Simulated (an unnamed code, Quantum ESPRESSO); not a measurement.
# Thickness dependence of honeycomb ZnS, part 4 of 7

Wanted: polarisability and band edges of honeycomb ZnS, layer by layer.

Quantum ESPRESSO 7.5; plane-wave DFT, LDA, GBRV ultrasoft pseudopotentials; geometry by the unnamed code with PAW datasets.

So far. Step 6 (Potential by pp.x, 1 layer): The slope in the vacuum is 0.100 eV/Å for an applied 0.10 V/Å, as it should be. Step 7 (Band structure, 1 layer: no field): Along this path the valence top lies at Γ and the conduction bottom at Γ. The valence levels at Γ and K lie only 0.03 eV apart, so strain, functional or spin-orbit coupling can change their order.

**9. Geometry from the unnamed code, 2 layers**

Level of this step: plane-wave DFT, PBE-D3(BJ), unnamed-code PAW (unnamed code).

System of this step: honeycomb ZnS, 2 layers, AA' stacking. The cell holds 4 atoms: 2 S and 2 Zn. Cell: a = 3.890 Å, b = 3.890 Å, c = 20.300 Å, α = 90.0°, β = 90.0°, γ = 120.0°. It derives from ZnS. Vacuum lies along c.

File input.yaml:

```yaml
crystal:
  lattice:
    - [3.89, 0.0, 0.0]
    - [-1.945, 3.3688388207, 0.0]
    - [0.0, 0.0, 20.3]
  atoms:
    - { symbol: S, position: [0.6666666667, 0.3333333333, 0.4187192118] }
    - { symbol: Zn, position: [0.3333333333, 0.6666666667, 0.4187192118] }
    - { symbol: S, position: [0.3333333333, 0.6666666667, 0.5812807882] }
    - { symbol: Zn, position: [0.6666666667, 0.3333333333, 0.5812807882] }
kpoints:
  mp_grid: { grid: [6, 6, 1] }
hamiltonian:
  xc: pbe
  dispersion: d3bj
scf:
  occupations: { method: fermi_dirac, width: 0.05 }
  convergence: { dr2_threshold: 1.0e-08 }
efield:
  axis: 3
  dipole_correction: true
  ramp_position: 0.97
  ramp_width: 0.04
relax:
  f_tol: 0.01
  cell: { fix: [c, alpha, beta] }
output:
  write_potential: true
  write_density: true
  volumetric_format: npy
```

Launch:

```
> dft run input.yaml --threads 2 --pin off --max-ram 4096MiB --backend cpu --events-out ev --progress --plain --runs-dir out
```

Numbers of over 12 decimals in the logs are rounded to 6 here.

What it wrote:

```text
[...]
Crystal: 4 atoms, lattice volume = 266.027 Å³
Basis set: ecut = 420 eV, 5263 PW (Γ), exchange–correlation on 54×54×288 points (8 copies of the dense FFT grid, shifted against one another)
Bands: 22, of which v1, the nominal top of the filled ones, is band 18 counted from 1 (17 counted from 0)
Symmetry: 6 space group operations
k-points: 7 of 36 (time reversal used)
[...]
SCF iter   1: F=—  HF=-8445.428402 eV  |F-HF|=—  |Δ(HF+E_count)|=         —  Δρ=1.11e-3  dr2=7.11e-3  ethr=1.77e-3  p=-0.000 e·Å  D=-4.77e-5 V/Å  ΔV_dip=0.00 eV  dr2_dipole=7.87e-8  V_vac-E_F(+/−)=4.78/4.78 eV  ⟨swp⟩=7.9  Hψ=891  notcnv=0
[...]
SCF iter   7: F=-8445.430002 eV  HF=-8445.430002 eV  |F-HF|=3.71e-8  |Δ(HF+E_count)|=   1.45e-6  Δρ=1.56e-6  dr2=7.21e-9  ethr=2.78e-11  p=-0.000 e·Å  D=-7.57e-6 V/Å  ΔV_dip=0.00 eV  dr2_dipole=4.80e-10  V_vac-E_F(+/−)=4.67/4.67 eV  ⟨swp⟩=7.6  Hψ=1220  notcnv=0
SCF 1 converged in 7 iterations: F = -8445.430002 eV  dr2 = 7.21e-9
[...]
relax step   1: F+E_penalty+E_count = -8445.43000160 eV  Δ(F+E_penalty+E_count) = +0.000e0 eV  max|allowed force component| = 2.652e-1 eV/Å  Δτ_max = 0.0000 Å  P = -0.213 GPa  Ω = 266.027 Å³  fix = [c, alpha, beta]  reactions: c -0.408 GPa  (7 SCF iters, accepted)
Crystal: 4 atoms, lattice volume = 265.682 Å³
Basis set: ecut = 420 eV, 5239 PW (Γ), exchange–correlation on 54×54×288 points (8 copies of the dense FFT grid, shifted against one another)
[...]
SCF iter   8: F=-8445.502670 eV  HF=-8445.502670 eV  |F-HF|=2.58e-9  |Δ(HF+E_count)|=   4.89e-8  Δρ=1.38e-6  dr2=3.79e-9  ethr=2.78e-11  p=0.000 e·Å  D=2.01e-6 V/Å  ΔV_dip=-0.00 eV  dr2_dipole=7.10e-11  V_vac-E_F(+/−)=4.57/4.57 eV  ⟨swp⟩=8.6  Hψ=1067  notcnv=0
SCF 2 converged in 8 iterations: F = -8445.502670 eV  dr2 = 3.79e-9
[...]
relax step   2: F+E_penalty+E_count = -8445.50266993 eV  Δ(F+E_penalty+E_count) = -7.267e-2 eV  max|allowed force component| = 3.343e-1 eV/Å  Δτ_max = 0.1933 Å  P = +0.247 GPa  Ω = 265.682 Å³  energy of the carried Pulay correction = +4.032e-5 eV  fix = [c, alpha, beta]  reactions: c -0.127 GPa  (8 SCF iters, accepted)
Crystal: 4 atoms, lattice volume = 270.941 Å³
Basis set: ecut = 420 eV, 5383 PW (Γ), exchange–correlation on 54×54×288 points (8 copies of the dense FFT grid, shifted against one another)
[...]
SCF iter   8: F=-8445.555586 eV  HF=-8445.555586 eV  |F-HF|=3.20e-10  |Δ(HF+E_count)|=   1.35e-8  Δρ=4.81e-7  dr2=5.11e-10  ethr=2.78e-11  p=0.000 e·Å  D=2.18e-6 V/Å  ΔV_dip=-0.00 eV  dr2_dipole=5.54e-13  V_vac-E_F(+/−)=4.77/4.77 eV  ⟨swp⟩=8.0  Hψ=1018  notcnv=0
SCF 3 converged in 8 iterations: F = -8445.555586 eV  dr2 = 5.11e-10
relax step   3: F+E_penalty+E_count = -8445.55558643 eV  Δ(F+E_penalty+E_count) = -5.292e-2 eV  max|allowed force component| = 3.507e-1 eV/Å  Δτ_max = 0.0547 Å  P = -0.393 GPa  Ω = 270.941 Å³  energy of the carried Pulay correction = -5.682e-4 eV  fix = [c, alpha, beta]  reactions: c -0.384 GPa  (8 SCF iters, accepted)
[...]
relax step   4: F+E_penalty+E_count = -8445.68556224 eV  Δ(F+E_penalty+E_count) = -1.300e-1 eV  max|allowed force component| = 3.073e-1 eV/Å  Δτ_max = 0.1957 Å  P = -0.418 GPa  Ω = 271.940 Å³  energy of the carried Pulay correction = -6.824e-4 eV  fix = [c, alpha, beta]  reactions: c -0.355 GPa  (8 SCF iters, accepted)
[...]
relax step   5: F+E_penalty+E_count = -8445.76097086 eV  Δ(F+E_penalty+E_count) = -7.541e-2 eV  max|allowed force component| = 1.075e-1 eV/Å  Δτ_max = 0.1997 Å  P = -0.158 GPa  Ω = 270.184 Å³  energy of the carried Pulay correction = -4.813e-4 eV  fix = [c, alpha, beta]  reactions: c +0.218 GPa  (8 SCF iters, accepted)
[...]
relax step   6: F+E_penalty+E_count = -8445.77082154 eV  Δ(F+E_penalty+E_count) = -9.851e-3 eV  max|allowed force component| = 4.793e-2 eV/Å  Δτ_max = 0.0455 Å  P = -0.091 GPa  Ω = 265.164 Å³  energy of the carried Pulay correction = +1.009e-4 eV  fix = [c, alpha, beta]  reactions: c -0.065 GPa  (7 SCF iters, accepted)
[...]
relax step   7: F+E_penalty+E_count = -8445.77153729 eV  Δ(F+E_penalty+E_count) = -7.158e-4 eV  max|allowed force component| = 3.982e-3 eV/Å  Δτ_max = 0.0092 Å  P = +0.004 GPa  Ω = 264.837 Å³  energy of the carried Pulay correction = +1.392e-4 eV  fix = [c, alpha, beta]  reactions: c +0.003 GPa  (6 SCF iters, accepted)
[...]
SCF iter   3: F=-8445.771397 eV  HF=-8445.771397 eV  |F-HF|=1.49e-9  |Δ(HF+E_count)|=   5.90e-9  Δρ=9.48e-7  dr2=1.03e-9  ethr=2.78e-11  p=-0.000 e·Å  D=-1.91e-6 V/Å  ΔV_dip=0.00 eV  dr2_dipole=1.89e-16  V_vac-E_F(+/−)=4.91/4.91 eV  ⟨swp⟩=11.0  Hψ=1308  notcnv=0
SCF 8 converged in 3 iterations: F = -8445.771397 eV  dr2 = 1.03e-9
relax step   8: F+E_penalty+E_count = -8445.77139678 eV  Δ(F+E_penalty+E_count) = +1.405e-4 eV  max|allowed force component| = 4.012e-3 eV/Å  Δτ_max = 0.0000 Å  P = +0.006 GPa  Ω = 264.837 Å³  fix = [c, alpha, beta]  reactions: c +0.005 GPa  stress off target by 6.20e-3 GPa on what of the cell is left free  SCF on the basis re-selected at this cell (its energy is not comparable with the rows above)  (3 SCF iters)
[...]
SCF converged after 3 iterations
Free energy (F): -8445.771397 eV
[...]
Internal energy: -8445.771397 eV  (E = F + TS)
E sigma→0 (E₀):  -8445.771397 eV
Fermi energy:    -1.391744 eV
Dipole field:    D = -0.000002 V/Å  (p = -0.000003 e·Å, saw-weighted, corrected)
Work function:   Φ+ = 4.9092 eV   Φ− = 4.9092 eV
[...]
--- Forces (eV/Å), atoms counted from 1 ---
  atom   1  S     -0.00000000     0.00000000    -0.00401202
  atom   2  Zn     0.00000000    -0.00000000    -0.00028510
  atom   3  S      0.00000000    -0.00000000     0.00399606
  atom   4  Zn    -0.00000000     0.00000000     0.00030100
  max |Σ_I F_I| component: 5.32e-8 eV/Å
--- Stress (GPa, compression-positive) ---
        0.006197       0.000000      -0.000000
        0.000000       0.006197       0.000000
       -0.000000       0.000000       0.005140
  P = ⅓ Tr σ = 0.0058 GPa (0.058 kbar)
--- Band table (eV; the first three rows and the last of 7) ---
  k-point 0: bands = [... 14 lower, -3.3576, -3.1533, -2.7469, -2.7469, -0.0701, 0.0803, 3.0281, 3.0939]
  k-point 1: bands = [... 14 lower, -3.8937, -3.7867, -3.0417, -3.0364, 0.9707, 1.1169, 2.7889, 3.3823]
  k-point 2: bands = [... 14 lower, -4.9073, -4.5171, -3.5657, -3.1561, 1.0181, 1.5834, 2.3872, 3.6077]
  k-point 6: bands = [... 14 lower, -6.4540, -4.9841, -3.8548, -3.8548, 2.5711, 2.5711, 3.0258, 4.1906]
--- Relaxed structure (7 steps of the walk, 7 accepted, 1 SCFs on fresh bases) ---
[...]
cell:  # Å, volume = 264.8367 Å³
    - [3.881287, 0, 0]
    - [-1.940643, 3.361293, 0]
    - [0, 0, 20.3]
  atoms:
    - { symbol: S, position: [0.666667, 0.333333, 0.422859] }
    - { symbol: Zn, position: [0.333333, 0.666667, 0.450598] }
    - { symbol: S, position: [0.333333, 0.666667, 0.577141] }
    - { symbol: Zn, position: [0.666667, 0.333333, 0.549401] }
```

Elapsed: 14 s, on 2 threads of Arm Neoverse V2, shared host; peak memory 0.43 GiB.

Step by step:

```
step  energy less that of the first step (eV)  largest force component (eV/Å)  pressure (GPa)  volume (Å³)
   1                                   0.0000                          0.2652           -0.21       266.03
   2                                  -0.0727                          0.3343            0.25       265.68
   3                                  -0.1256                          0.3507           -0.39       270.94
   4                                  -0.2556                          0.3073           -0.42       271.94
   5                                  -0.3310                          0.1075           -0.16       270.18
   6                                  -0.3408                          0.0479           -0.09       265.16
   7                                  -0.3415                          0.0040            0.00       264.84
  8*                                  -0.3414                          0.0040            0.01       264.84
```

Relaxation steps marked * repeat the geometry before them on a plane-wave basis chosen anew for their cell, so energy and pressure can jump there.

Forces are held to the 6 operations that the run works with; a distortion that breaks them can't arise in this run.

```
cell as run  before  after  change
      a (Å)   3.890  3.881  -0.2 %
      b (Å)   3.890  3.881  -0.2 %
```

The atoms that moved most (Å, along periodic axes as changes of fractional coordinates times the final cell, across vacuum about the mean position):

```
atom     dx     dy      dz  length
 Zn4  0.000  0.000  -0.647   0.647
 Zn2  0.000  0.000   0.647   0.647
  S1  0.000  0.000   0.084   0.084
  S3  0.000  0.000  -0.084   0.084
```

Final coordinates:

```xyz
4
Lattice="3.8813 0.0000 0.0000 -1.9406 3.3613 0.0000 0.0000 0.0000 20.3000" Properties=species:S:1:pos:R:3
S     1.9406    1.1204    8.5840
Zn    0.0000    2.2409    9.1471
S     0.0000    2.2409   11.7160
Zn    1.9406    1.1204   11.1529
```

This step gave:

- free energy: -8445.7714 eV
- Fermi energy: -1.392 eV
- gap by band count: 2.677 eV
- dipole along the normal: -2.77e-6 e·Å
- vacuum level at the upper face over a Fermi level inside the gap: 4.909 eV
- vacuum level at the lower face over a Fermi level inside the gap: 4.909 eV

**10. Ground state, 2 layers: no field**

Level of this step: plane-wave DFT, LDA, GBRV ultrasoft pseudopotentials (Quantum ESPRESSO 7.5).

File n2.f0.in:

```
&control
  prefix = 'n2.f0'
  outdir = './out'
  pseudo_dir = './pseudo'
  calculation = 'scf'
  tprnfor = .true.
  tefield = .true.
  dipfield = .true.
/
&system
  ibrav = 0
  nat = 4
  ntyp = 2
  ecutwfc = 40
  ecutrho = 200
  occupations = 'smearing'
  smearing = 'fd'
  degauss = 0.004
  edir = 3
  emaxpos = 0.97
  eopreg = 0.04
  eamp = 0.0
  nbnd = 30
/
&electrons
  conv_thr = 1e-09
  mixing_beta = 0.4
  electron_maxstep = 120
  mixing_mode = 'plain'
/
ATOMIC_SPECIES
  S   32.0600  s_lda_v1.4.uspp.F.UPF
  Zn  65.3800  zn_lda_v1.uspp.F.UPF
CELL_PARAMETERS angstrom
  3.88128692067778 -0.00000000000000 -0.00000000000000
  -1.94064346033889 3.36129307268324 0.00000000000000
  -0.00000000000000 0.00000000000000 20.30000000000000
ATOMIC_POSITIONS crystal
  S   0.666666666667 0.333333333333 0.422859283201
  Zn  0.333333333333 0.666666666667 0.450598439216
  S   0.333333333333 0.666666666667 0.577140791134
  Zn  0.666666666667 0.333333333333 0.549401486449
K_POINTS automatic
  6 6 1 0 0 0
```

Launch:

```
> OMP_NUM_THREADS=1 mpirun -n 2 pw.x -nk 2 -in n2.f0.in > n2.f0.out
```

What it wrote:

```text
[banner, memory and clock lines left out]
Program PWSCF v.7.5 starts
[...]
number of electrons       =        52.00
     number of Kohn-Sham states=           30
     kinetic-energy cutoff     =      40.0000  Ry
     charge density cutoff     =     200.0000  Ry
[...]
number of k points=    20  Fermi-Dirac smearing, width (Ry)=  0.0040
[...]
Dense  grid:    85565 G-vectors     FFT dimensions: (  36,  36, 180)
[...]
negative rho (up, down):  8.682E-04 0.000E+00
[...]
Starting wfcs are   34 randomized atomic wfcs
[...]
negative rho (up, down):  8.178E-04 0.000E+00
[...]
estimated scf accuracy    <       0.22722898 Ry
[...]
negative rho (up, down):  8.117E-04 0.000E+00
[...]
estimated scf accuracy    <       0.03588547 Ry
[...]
negative rho (up, down):  8.088E-04 0.000E+00
[...]
estimated scf accuracy    <       0.00438625 Ry
[...]
negative rho (up, down):  8.135E-04 0.000E+00
[...]
estimated scf accuracy    <       0.00099163 Ry
[...]
negative rho (up, down):  8.120E-04 0.000E+00
[...]
estimated scf accuracy    <       0.00042004 Ry
[...]
negative rho (up, down):  8.119E-04 0.000E+00
[...]
estimated scf accuracy    <       0.00000177 Ry
[...]
negative rho (up, down):  8.119E-04 0.000E+00
[...]
estimated scf accuracy    <       0.00001357 Ry
[...]
negative rho (up, down):  8.121E-04 0.000E+00
[...]
estimated scf accuracy    <       0.00000559 Ry
[...]
negative rho (up, down):  8.123E-04 0.000E+00
[...]
estimated scf accuracy    <       0.00000044 Ry
[...]
negative rho (up, down):  8.125E-04 0.000E+00
[...]
estimated scf accuracy    <       0.00000033 Ry
[...]
negative rho (up, down):  8.125E-04 0.000E+00
[...]
estimated scf accuracy    <       0.00000001 Ry
[...]
negative rho (up, down):  8.126E-04 0.000E+00
[...]
estimated scf accuracy    <          2.7E-09 Ry
[...]
negative rho (up, down):  8.126E-04 0.000E+00
[...]
Total length         36.8270 bohr
[...]
estimated scf accuracy    <          4.4E-09 Ry
[...]
negative rho (up, down):  8.127E-04 0.000E+00
[...]
Computed dipole along edir(3) :
        Dipole               -0.0000 Ry au,         -0.0000 Debye
        Dipole field         -0.0000 Ry au,
        Potential amp.        0.0000 Ry
        Total length         36.8270 bohr
[...]
the Fermi energy is    -1.5411 ev
!    total energy              =    -970.83881988 Ry
     estimated scf accuracy    <          2.9E-10 Ry
     smearing contrib. (-TS)   =      -0.00000000 Ry
     internal energy E=F+TS    =    -970.83881988 Ry
[...]
one-electron contribution =   -3774.28234751 Ry
     hartree contribution      =    1882.78026906 Ry
     xc contribution           =     -99.90039686 Ry
     ewald contribution        =    1020.56365543 Ry
     electric field correction =       0.00000000 Ry
     convergence has been achieved in  14 iterations
     negative rho (up, down):  8.127E-04 0.000E+00
[...]
Total force =     0.020764     Total SCF correction =     0.000130
[...]
```

Read from the output:

```
free energy                          : -13208.9351 eV
Fermi energy                         : -1.541 eV
dipole along the normal              : 0 e·Å
valence top, on the run's zero       : -2.699 eV
conduction bottom, on the run's zero : -0.2489 eV
gap by band count                    : 2.450 eV
```

**11. Electrostatic potential, 2 layers**

File n2.f0.pot.in:

```
&inputpp
  prefix = 'n2.f0'
  outdir = './out'
  filplot = 'n2.f0.pot.dat'
  plot_num = 11
/
```

Launch:

```
> OMP_NUM_THREADS=1 mpirun -n 2 pp.x -in n2.f0.pot.in > n2.f0.pot.out
```

This step gave:

- slope of the potential above: 1.50e-5 eV/Å
- upper vacuum line continued to the top atoms, over the valence top: 6.495 eV
- slope of the potential below: -1.13e-5 eV/Å
- lower vacuum line continued to the bottom atoms, over the valence top: 6.495 eV
- vacuum level at the upper face over the valence top of the mesh: 6.495 eV
- vacuum level at the lower face over the valence top of the mesh: 6.495 eV

**12. SCF with pw.x, 2 layers: field 0.1 V/Å**

n2.f1.in is the input of step 10 with these lines changed:

```diff
@@ -1,3 +1,3 @@
 &control
-  prefix = 'n2.f0'
+  prefix = 'n2.f1'
   outdir = './out'
@@ -21,3 +21,3 @@
   eopreg = 0.04
-  eamp = 0.0
+  eamp = 0.00194469
   nbnd = 30
@@ -29,2 +29,3 @@
   mixing_mode = 'plain'
+  startingpot = 'file'
 /
```

Launch:

```
> cp -r out/n2.f0.save out/n2.f1.save
> OMP_NUM_THREADS=1 mpirun -n 2 pw.x -nk 2 -in n2.f1.in > n2.f1.out
```

What it wrote:

```text
[banner, memory and clock lines left out]
Program PWSCF v.7.5 starts
[...]
number of electrons       =        52.00
     number of Kohn-Sham states=           30
     kinetic-energy cutoff     =      40.0000  Ry
     charge density cutoff     =     200.0000  Ry
[...]
number of k points=    20  Fermi-Dirac smearing, width (Ry)=  0.0040
[...]
Dense  grid:    85565 G-vectors     FFT dimensions: (  36,  36, 180)
[...]
The initial density is read from file :
[...]
negative rho (up, down):  8.127E-04 0.000E+00
[...]
Starting wfcs are   34 randomized atomic wfcs
[...]
negative rho (up, down):  8.117E-04 0.000E+00
[...]
estimated scf accuracy    <       0.00384879 Ry
[...]
negative rho (up, down):  8.116E-04 0.000E+00
[...]
estimated scf accuracy    <       0.00875478 Ry
[...]
negative rho (up, down):  8.116E-04 0.000E+00
[...]
estimated scf accuracy    <       0.00001433 Ry
[...]
negative rho (up, down):  8.119E-04 0.000E+00
[...]
estimated scf accuracy    <       0.00000466 Ry
[...]
negative rho (up, down):  8.121E-04 0.000E+00
[...]
estimated scf accuracy    <       0.00000039 Ry
[...]
negative rho (up, down):  8.123E-04 0.000E+00
[...]
estimated scf accuracy    <       0.00000002 Ry
[...]
negative rho (up, down):  8.123E-04 0.000E+00
[...]
estimated scf accuracy    <          5.5E-09 Ry
[...]
negative rho (up, down):  8.124E-04 0.000E+00
[...]
estimated scf accuracy    <          1.7E-09 Ry
[...]
negative rho (up, down):  8.124E-04 0.000E+00
[...]
Computed dipole along edir(3) :
        Dipole                0.0670 Ry au,          0.1704 Debye
        Dipole field          0.0005 Ry au,
        E field amplitude [Ha a.u.]:  1.9447E-03
        Potential amp.        0.1085 Ry
        Total length         36.8270 bohr
[...]
the Fermi energy is    -1.4281 ev
!    total energy              =    -970.83895031 Ry
     estimated scf accuracy    <          1.5E-10 Ry
     smearing contrib. (-TS)   =      -0.00000000 Ry
     internal energy E=F+TS    =    -970.83895031 Ry
[...]
one-electron contribution =   -3774.28132657 Ry
     hartree contribution      =    1882.77933706 Ry
     xc contribution           =     -99.90038712 Ry
     ewald contribution        =    1020.56365543 Ry
     electric field correction =      -0.00022911 Ry
     convergence has been achieved in   9 iterations
     negative rho (up, down):  8.124E-04 0.000E+00
[...]
Total force =     0.020861     Total SCF correction =     0.000079
[...]
```

Numbers from this step:

```
free energy                          : -13208.9368 eV
Fermi energy                         : -1.428 eV
dipole along the normal              : 0.03548 e·Å
valence top, on the run's zero       : -2.684 eV
conduction bottom, on the run's zero : -0.2351 eV
gap by band count                    : 2.449 eV
```

**13. Electrostatic potential, 2 layers**

File n2.f1.pot.in:

```
&inputpp
  prefix = 'n2.f1'
  outdir = './out'
  filplot = 'n2.f1.pot.dat'
  plot_num = 11
/
```

Launch:

```
> OMP_NUM_THREADS=1 mpirun -n 2 pp.x -in n2.f1.pot.in > n2.f1.pot.out
```

Read from the output:

```
slope of the potential above                                          : 0.1000 eV/Å
upper vacuum line continued to the top atoms, over the valence top    : 6.406 eV
slope of the potential below                                          : 0.09999 eV/Å
lower vacuum line continued to the bottom atoms, over the valence top : 6.585 eV
```

The slope in the vacuum is 0.100 eV/Å for an applied 0.10 V/Å, as it should be.

(Part 4 of 7 ends here.)

[Logs are printed without paths, hosts, clocks, repeated set-up lines and the standing remarks that a program may print on its own settings, such as how far it seeks lower states.]

[Hosts, paths, dates, database ids (printed as entryN), source tags and the programs' standing remarks are cut or masked in the printed files.]

[Maps of the electrostatic potential energy from the unnamed code leave out the sawtooth potential of an applied field or a dipole correction, so their vacuum need not be flat; planar profiles and work functions include it.]
